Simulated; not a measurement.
**Calculated with an electronic-structure code: Y$_{3}$Pd$_{4}$, relaxation**

input.yaml:

```yaml
crystal:
  lattice:
    - [6.405513, 3.698227, 1.905399]
    - [-6.405513, 3.698227, 1.905399]
    - [0.0, -7.396445, 1.905399]
  atoms:
    - { symbol: Pd, position: [0.43849, 0.76584, 0.92842] }
    - { symbol: Pd, position: [0.92842, 0.43849, 0.76584] }
    - { symbol: Pd, position: [0.76584, 0.92842, 0.43849] }
    - { symbol: Pd, position: [0.56151, 0.23416, 0.07158] }
    - { symbol: Pd, position: [0.07158, 0.56151, 0.23416] }
    - { symbol: Pd, position: [0.23416, 0.07158, 0.56151] }
    - { symbol: Pd, position: [0.0, 0.0, 0.0] }
    - { symbol: Pd, position: [0.5, 0.5, 0.5] }
    - { symbol: "Y", position: [0.26988, 0.39689, 0.01303] }
    - { symbol: "Y", position: [0.01303, 0.26988, 0.39689] }
    - { symbol: "Y", position: [0.39689, 0.01303, 0.26988] }
    - { symbol: "Y", position: [0.73012, 0.60311, 0.98697] }
    - { symbol: "Y", position: [0.98697, 0.73012, 0.60311] }
    - { symbol: "Y", position: [0.60311, 0.98697, 0.73012] }
  symmetry: { tolerance: 0.0003 }
kpoints:
  mp_grid: { grid: [4, 4, 4], shift: [0, 0, 0] }
magnetization:
  spin_polarized: false
scf:
  occupations: { method: gaussian, width: 0.0444 }
  lower_state_search: "off"
hamiltonian:
  pseudopotentials: { kind: paw }
  xc: lda
basis:
  ecutwfc: 420
  fft_grid_basis: typed
relax:
  max_steps: 60
  cell: { p_target: 0.0 }
  f_tol: 0.03
output:
  forces: true
  stress: true
  eigenvalues: true
  bader: true
  populations: true
  elf: true
  write_potential: true
  volumetric_format: npy
  dos:
    e_range: [-12, 8]
    de: 0.05
    projected: { site_lists: { Pd: [Pd], "Y": ["Y"] } }
checkpoint:
  read: saved_state
```

Launch command:

```bash
dft run input.yaml --threads 2 --pin off --max-ram 3584MiB --backend cpu --events-out ev --progress --plain --runs-dir out
```

Origin of the cell: a known structure type with other elements, at an estimated volume, so it need not be a known compound.

The saved state is a converged single point of the same cell.

Steps («new basis» is an SCF on plane waves selected anew at the same cell):

```
step  ΔF (meV/atom)  max force component (eV/Å)  P (GPa)  volume (Å³)  SCF iterations   step was
   1            0.0                       0.210    -0.20       270.82               6   accepted
   2           -1.9                       0.356     0.22       270.97               8   accepted
   3           -7.0                       0.014     0.02       270.56               7   accepted
   4           -7.1                       0.004    -0.03       270.73               8   accepted
   5           -7.1                       0.004    -0.03       270.73               5  new basis
```

The starting structure.

Space group R-3 (No. 148); the run's cell has a = 7.638 Å, b = 7.638 Å, c = 7.638 Å, α = 113.99°, β = 113.99°, γ = 113.99°. Shortest distances: Pd–Y 2.76 Å, Pd–Pd 2.85 Å, Y–Y 3.35 Å.

After:

Space group R-3 (No. 148); the run's cell has a = 7.695 Å, b = 7.695 Å, c = 7.695 Å, α = 114.29°, β = 114.29°, γ = 114.29°. Shortest distances: Pd–Y 2.80 Å, Pd–Pd 2.81 Å, Y–Y 3.39 Å.

```
CELL_PARAMETERS angstrom
6.46447 3.73226 1.87016
-6.46447 3.73226 1.87016
0.00000 -7.46452 1.87017
ATOMIC_POSITIONS crystal
Pd 0.45168 0.77429 0.93973
Pd 0.93973 0.45168 0.77429
Pd 0.77429 0.93973 0.45168
Pd 0.54832 0.22571 0.06027
Pd 0.06027 0.54832 0.22571
Pd 0.22571 0.06027 0.54832
Pd 0.00000 0.00000 0.00000
Pd 0.50000 0.50000 0.50000
Y 0.27787 0.40592 0.02606
Y 0.02606 0.27787 0.40592
Y 0.40592 0.02606 0.27787
Y 0.72213 0.59408 0.97394
Y 0.97394 0.72213 0.59408
Y 0.59408 0.97394 0.72213
```

```
Free energy lowered by  : 7.1 meV/atom
Volume change           : -0.03 %
Final pressure          : -0.03 GPa
Relaxation steps listed : 5
Gap on the mesh         : none (metal)
```

Caveats: the k mesh is coarse if the cell is a metal; the relaxation held the start's symmetry, so the end may be a saddle point.

The run took 2.3 min on 2 threads of AMD EPYC 7R43 64-Core Processor (Zen 3) (shared host), peak memory 0.94 GiB, from a saved density.
